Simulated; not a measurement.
# Ti3ReNi: before and after

The calculation used DFT PBE, scalar-relativistic, plane waves, PAW. All cells share a 420 eV cutoff and Γ-centred k meshes spaced at most 0.3 Å⁻¹ (0.19 for metals, 2π included).

The start was the cubic perovskite type (Pm-3m, No. 221), relaxed within its symmetry. A cell of 5 atoms (1 times the primitive one) was then disturbed at random, relaxed without symmetry and relaxed once more on a fine mesh. The k mesh leaves about 4 meV/atom of noise in metals. Spin–orbit coupling is left out.

Before:

```cif
data_structure
_symmetry_space_group_name_H-M 'Pm-3m'
_symmetry_Int_Tables_number 221
_cell_length_a 4.4149
_cell_length_b 4.4149
_cell_length_c 4.4149
_cell_angle_alpha 90.000
_cell_angle_beta 90.000
_cell_angle_gamma 90.000
_cell_volume 86.05
loop_
_atom_site_label
_atom_site_type_symbol
_atom_site_symmetry_multiplicity
_atom_site_Wyckoff_symbol
_atom_site_fract_x
_atom_site_fract_y
_atom_site_fract_z
_atom_site_occupancy
Ti1 Ti 3 c 0.00000 0.50000 0.50000 1
Ni1 Ni 1 b 0.50000 0.50000 0.50000 1
Re1 Re 1 a 0.00000 0.00000 0.00000 1
```

After:

```
Ti Ni Re
1.0
     4.31857    0.00000    0.00000
     0.00000    2.02285    4.64337
     0.00000   -2.02285    4.64337
Ti Ni Re
3 1 1
Direct
  0.00000 0.33741 0.33741
  0.50000 0.85721 0.85721
  0.00000 0.64423 0.64423
  0.00000 0.99335 0.99335
  0.50000 0.16754 0.16754
```

Question: Is this a distortion of the same structure or a reconstruction, and what lowers the energy?

Answer: A reconstruction, from Pm-3m (No. 221) to Amm2 (No. 38). Each Ti has on average 6 Ti contacts in place of 8, shorter on average (3.12 → 2.89 Å); each Re has on average 9 Ti contacts in place of 12, shorter on average (3.12 → 2.83 Å); Ni–Re bonds form, at 2.70 Å.

Question: What does it gain?

Answer: 631 meV/atom, with the volume going from 17.21 to 16.23 Å³/atom. Against the elements the energy goes from 0.63 to 0.00 eV/atom.

Cost: 4 runs of about 18 core-minutes in all, on Oxide Virtual Turin-like Processor (Zen 5) (shared hosts).